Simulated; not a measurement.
The calculation used DFT PBE, scalar-relativistic, plane waves, PAW. All cells share a 420 eV cutoff and Γ-centred k meshes spaced about 0.3 Å⁻¹ or finer (0.25 for metals, 2π included). No spin polarisation.

All energies are static (0 K, no zero-point motion).

Two forms of SnH2 were relaxed alike.

1.

```cif
data_structure
_symmetry_space_group_name_H-M 'I4_1/amd:1'
_symmetry_Int_Tables_number 141
_cell_length_a 4.9763
_cell_length_b 4.9763
_cell_length_c 6.8916
_cell_angle_alpha 90.000
_cell_angle_beta 90.000
_cell_angle_gamma 90.000
_cell_volume 170.66
loop_
_atom_site_label
_atom_site_type_symbol
_atom_site_symmetry_multiplicity
_atom_site_Wyckoff_symbol
_atom_site_fract_x
_atom_site_fract_y
_atom_site_fract_z
_atom_site_occupancy
Sn1 Sn 4 a 0.00000 0.50000 0.25000 1
H1 H 8 e 0.00000 0.00000 0.44473 1
```

2.

```cif
data_structure
_symmetry_space_group_name_H-M 'P6/mmm'
_symmetry_Int_Tables_number 191
_cell_length_a 4.8196
_cell_length_b 4.8196
_cell_length_c 8.4625
_cell_angle_alpha 90.000
_cell_angle_beta 90.000
_cell_angle_gamma 120.000
_cell_volume 170.23
loop_
_atom_site_label
_atom_site_type_symbol
_atom_site_symmetry_multiplicity
_atom_site_Wyckoff_symbol
_atom_site_fract_x
_atom_site_fract_y
_atom_site_fract_z
_atom_site_occupancy
Sn1 Sn 2 c 0.33333 0.66667 0.00000 1
H1 H 4 h 0.33333 0.66667 0.54430 1
```

Question: Which form is favoured at zero pressure, and by what margin per atom?

Answer: Cell 1 is lower, by 70 meV/atom. Cell 1 has space group I4_1/amd (No. 141), 14.2 Å³/atom and a gap of 0.04 eV on its mesh; cell 2 has space group P6/mmm (No. 191), 28.4 Å³/atom and no gap. Counting H atoms around Sn (those within 1.25 times the shortest such distance or 1.15 times the sum of covalent radii; a plus sign parts nearer from farther groups; the shortest distance is added where it is long for a bond), cell 1 has Sn 10 from 2.8 Å and cell 2 has Sn 2+8 from 3.9 Å. Cell 1 and cell 2 both hold H–H pairs as short as in free H₂ molecules. In cell 1, around Sn lie 4 H at 2.83 Å, 4 Sn at 3.03 Å, 2 H at 3.06 Å and 4 H at 3.26 Å; H is surrounded by 1 H at 0.76 Å, 2 H at 2.67 Å, 2 Sn at 2.83 Å, 4 H at 3.03 Å, 1 Sn at 3.06 Å and 2 Sn at 3.26 Å. In cell 2, Sn is surrounded by 3 Sn at 2.78 Å; H has 1 H at 0.75 Å. Both come from trial cells of a structure search.

Weakly bound directions are ill-defined at this level, which has no dispersion term (P6/mmm), and this can change margins and order among such cells. With hydrogen, zero-point motion can shift such differences by 10 meV/atom or more. Small gaps are read on the mesh alone, and bands can cross between its points. With atoms moved at random, cell 1 came back. Cell 2 had no clear such test and can be a saddle point.

Wall times, where recorded: PBE cell relaxation (2 runs, 6 atoms), 9.3 to 45 s each on one thread; PBE phonon run, 6.2 min on 3 threads. They ran on Arm Neoverse V1. Launch command of the longest: `dft run input.yaml --threads 3 --pin off --max-ram 7680MiB --backend cpu --events-out ev --progress --plain --runs-dir out`. Each time covers all that its run computed. The hosts were shared, and the program was a development build.
